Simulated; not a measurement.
Input and command of a plane-wave DFT calculation:

```yaml
crystal:
  lattice:
    - [2.9710913771, 0.0, 0.0]
    - [-1.4855456886, 2.5730406095, 0.0]
    - [0.0, 0.0, 5.5419166326]
  atoms:
    - { symbol: B, position: [0.0, 0.0, 0.0] }
    - { symbol: Rh, position: [0.6666666667, 0.3333333333, 0.25] }
    - { symbol: B, position: [0.3333333333, 0.6666666667, 0.5] }
    - { symbol: Rh, position: [0.6666666667, 0.3333333333, 0.75] }
basis:
  ecutwfc: 420
kpoints:
  mp_grid: { grid: [21, 21, 18] }
hamiltonian:
  xc: pbe
scf:
  occupations: { method: gaussian, width: 0.1 }
output:
  forces: true
  stress: true
  eigenvalues: true
```

```bash
dft run input.yaml --threads 1 --pin off --max-ram 2560MiB --backend cpu --events-out ev --progress --plain --runs-dir out
```

Processor: Arm Neoverse V1, 1 thread, on a host shared with other jobs.

**Question.** Estimate time, memory and problem size.

**Answer.** About 22 s on 1 thread of Arm Neoverse V1 (shared host), peak memory 0.59 GiB. It solves 24 bands at 480 k points (the mesh reduced by the symmetry that the task leaves, which can be less than the crystal's) with about 835 plane waves, in 6 SCF iterations.
